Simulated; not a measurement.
Method: DFT PBE, scalar-relativistic, plane waves, PAW. All cells share a 420 eV cutoff and Γ-centred k meshes spaced at most about 0.3 Å⁻¹ (about 0.25 or finer for metals, 2π included). No spin polarisation.

These are static total energies at zero pressure.

Task: Order these relaxed structures of Si5PdW2 by energy, lowest first, with the energy over the lowest of them.
A.

```
Si Pd W
1.0
     3.35411   -5.42533    0.00000
     3.35411    5.42533    0.00000
     0.00000    0.00000    3.15628
Si Pd W
5 1 2
Direct
  0.91530 0.64961 0.00000
  0.35039 0.08470 0.00000
  0.64961 0.91530 0.00000
  0.08470 0.35039 0.00000
  0.50000 0.50000 0.00000
  0.00000 0.00000 0.50000
  0.73162 0.26838 0.50000
  0.26838 0.73162 0.50000
```

B.

```
Si Pd W
1.0
     3.24583    0.00000    0.00000
     0.00000    3.24583    0.00000
     0.00000    0.00000   10.69190
Si Pd W
5 1 2
Cartesian
  1.6229 1.6229 9.3830
  0.0000 0.0000 8.0137
  1.6229 1.6229 1.3089
  0.0000 0.0000 2.6782
  0.0000 0.0000 5.3459
  0.0000 0.0000 0.0000
  1.6229 1.6229 6.8621
  1.6229 1.6229 3.8298
```

C.

```
Si Pd W
1.0
     3.23938    0.00000    0.00000
     0.00000    3.23938    0.00000
     0.00000    0.00000   10.78116
Si Pd W
5 1 2
Direct
  0.50000 0.50000 0.86598
  0.50000 0.50000 0.13402
  0.50000 0.50000 0.61953
  0.00000 0.00000 0.50000
  0.50000 0.50000 0.38047
  0.00000 0.00000 0.00000
  0.00000 0.00000 0.73061
  0.00000 0.00000 0.26939
```

Result: B (0 meV/atom), C (87 meV/atom), A (168 meV/atom). Forms: B P4/mmm; C P4/mmm; A Cmmm. Counting Si atoms around Pd and W (those within 1.25 times the shortest such distance or 1.15 times the sum of covalent radii; a plus sign parts nearer from farther groups): B has Pd 10, W 9; C has Pd 8, W 9; A has Pd 8, W 8+2. A holds Si–Si units of three or more atoms (shortest 2.38 Å) (bonds between like non-metal atoms; other contacts aren't counted). All come from invented guesses.

These runs have no spin–orbit coupling, which can matter for W. Cells relaxed within their symmetry can be saddle points. Some types were kept out of the candidates beforehand, so the set may lack a known form.
